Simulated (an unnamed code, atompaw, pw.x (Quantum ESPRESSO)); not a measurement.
# Equation-of-state test of one PAW (atompaw) potential (Si (Z = 14))

```
Element                 : silicon (Si)
Generator               : atompaw 4.2.0.5
Type                    : PAW
Functional              : PBE
Relativity              : scalar-relativistic
Frozen core             : [Ne]
Valence charge          : 4
Reference configuration : 3s2 3p2
Partial waves           : 3s (bound): rc 2.00 bohr; 3s channel at 0.05 Ry: rc 1.50 bohr; 3p (bound): rc 2.00 bohr; 3p channel at 4 Ry: rc 2.00 bohr; 3d channel at 0.5 Ry: rc 2.00 bohr; 3d channel at 3.44 Ry: rc 2.00 bohr
Local potential         : ultrasoft scheme with l = 3 at -0.5 Ry, radius 1.50 bohr
Core correction         : smooth core density matched at 2.00 bohr
Augmentation charge     : sinc compensation charge, radius 1.90 bohr; PAW radius 2.00 bohr; waves and projectors: custom polynom2 7 10 vanderbiltortho
```

Atomic tests: cutoffs needed: 10 Ry and 15 Ry (the cutoffs (Ry, on a coarse ladder) from which the occupation-weighted sum of valence levels, in a spherical-Bessel basis at the reference potential, stays within 10 and 1 mRy of its value at 400 Ry); ghost test: no extra level below or beside the all-electron valence levels (s, p, d, f tested) (spherical-Bessel basis up to 400 Ry, 20 bohr box); lowest eigenvalue of the overlap operator: 0.10 (s channel).

Crystal test: fcc Si in pw.x 7.5, no spin, 15³ k-points, Fermi–Dirac smearing 0.01 Ry, cutoffs 40/400 Ry. The reference is all-electron LAPW (unnamed code) with the same functional, mesh and smearing; V0 and B0 come from Birch–Murnaghan fits to the pressures at five volumes. Errors are pseudo minus all-electron; Δ is the rms difference of the E(V) curves that follow from these fits, minima aligned, over ±6 % about the mean V0. Mesh and smearing are coarse, so the numbers serve the comparison and aren't converged zero-temperature values; the lattice is a test structure that the element need not adopt.

All-electron: a0 = 3.869 Å (V0 = 14.48 Å³/atom), B0 = 82.7 GPa.

How far does the potential miss the all-electron equation of state?

mean pressure error (GPa): +0.04; a0 (Å): 3.870; a0 error (%): +0.02; B0 error (%): -0.0; Δ (meV/atom): 0.1.

| V (Å³/atom) | P all-electron (GPa) | P pseudo (GPa) |
| --- | --- | --- |
| 13.704 | 5.12 | 5.17 |
| 14.064 | 2.56 | 2.61 |
| 14.425 | 0.32 | 0.36 |
| 14.786 | -1.65 | -1.62 |
| 15.146 | -3.38 | -3.35 |

At the middle volume, how do free energy and pressure move when the wave cutoff is lowered (ecutrho held at 400 Ry)?

```
cutoff (Ry)  shift of F (meV/atom)  shift of P (GPa)
         18                   +4.8             -0.17
         24                   +0.3             -0.01
         32                   +0.1             -0.00
```

Input at the middle volume:

```
&control
  calculation='scf', prefix='x', pseudo_dir='./', outdir='./tmp', tstress=.true., disk_io='none'
/
&system
  ibrav=0, nat=1, ntyp=1, ecutwfc=40, ecutrho=400, nbnd=9,
  occupations='smearing', smearing='fd', degauss=0.01
/
&electrons
  conv_thr=1e-09, mixing_beta=0.4, electron_maxstep=70
/
ATOMIC_SPECIES
Si 1.0 Si.UPF
CELL_PARAMETERS angstrom
  0.00000000 1.93209559 1.93209559
  1.93209559 0.00000000 1.93209559
  1.93209559 1.93209559 0.00000000
ATOMIC_POSITIONS crystal
Si 0.0000 0.0000 0.0000
K_POINTS automatic
15 15 15 0 0 0
```

```bash
pw.x < Si.scf.in > Si.scf.out
```

Lines of the output:

```
Message from routine setup:
     using ibrav=0 with symmetry is DISCOURAGED, use correct ibrav instead
     lattice parameter (alat)  =       5.1635  a.u.
     unit-cell volume          =      97.3447 (a.u.)^3
     number of electrons       =         4.00
     number of Kohn-Sham states=            9
     kinetic-energy cutoff     =      40.0000  Ry
     charge density cutoff     =     400.0000  Ry
     scf convergence threshold =      1.0E-09
     Exchange-correlation= SLA PW PBX PBC
     number of k points=   120  Fermi-Dirac smearing, width (Ry)=  0.0100
     iteration #  1     ecut=    40.00 Ry     beta= 0.40
     negative rho (up, down):  1.722E-07 0.000E+00
     total energy              =     -46.68968992 Ry
     estimated scf accuracy    <       0.00297475 Ry
     iteration #  2     ecut=    40.00 Ry     beta= 0.40
     negative rho (up, down):  2.886E-06 0.000E+00
     total energy              =     -46.68818803 Ry
     estimated scf accuracy    <       0.00130177 Ry
     iteration #  3     ecut=    40.00 Ry     beta= 0.40
     negative rho (up, down):  2.520E-06 0.000E+00
     total energy              =     -46.68824907 Ry
     estimated scf accuracy    <       0.00007068 Ry
     iteration #  4     ecut=    40.00 Ry     beta= 0.40
     negative rho (up, down):  1.661E-06 0.000E+00
     total energy              =     -46.68826000 Ry
     estimated scf accuracy    <       0.00000376 Ry
     iteration #  5     ecut=    40.00 Ry     beta= 0.40
     negative rho (up, down):  1.746E-06 0.000E+00
     total energy              =     -46.68826018 Ry
     estimated scf accuracy    <       0.00000035 Ry
     iteration #  6     ecut=    40.00 Ry     beta= 0.40
     negative rho (up, down):  1.774E-06 0.000E+00
     total energy              =     -46.68826019 Ry
     estimated scf accuracy    <          5.4E-09 Ry
     iteration #  7     ecut=    40.00 Ry     beta= 0.40
     negative rho (up, down):  1.781E-06 0.000E+00
     total energy              =     -46.68826020 Ry
     estimated scf accuracy    <          1.3E-09 Ry
     iteration #  8     ecut=    40.00 Ry     beta= 0.40
     negative rho (up, down):  1.779E-06 0.000E+00
     the Fermi energy is    10.7811 ev
!    total energy              =     -46.68826020 Ry
     estimated scf accuracy    <          4.7E-10 Ry
     smearing contrib. (-TS)   =      -0.00201417 Ry
     convergence has been achieved in   8 iterations
     negative rho (up, down):  1.779E-06 0.000E+00
          total   stress  (Ry/bohr**3)                   (kbar)     P=        3.61
     Message from routine punch:
     Nothing written, as per user request (disk_io='none')
```

The 8 pw.x runs together took about 64 s on one core of a shared server CPU.
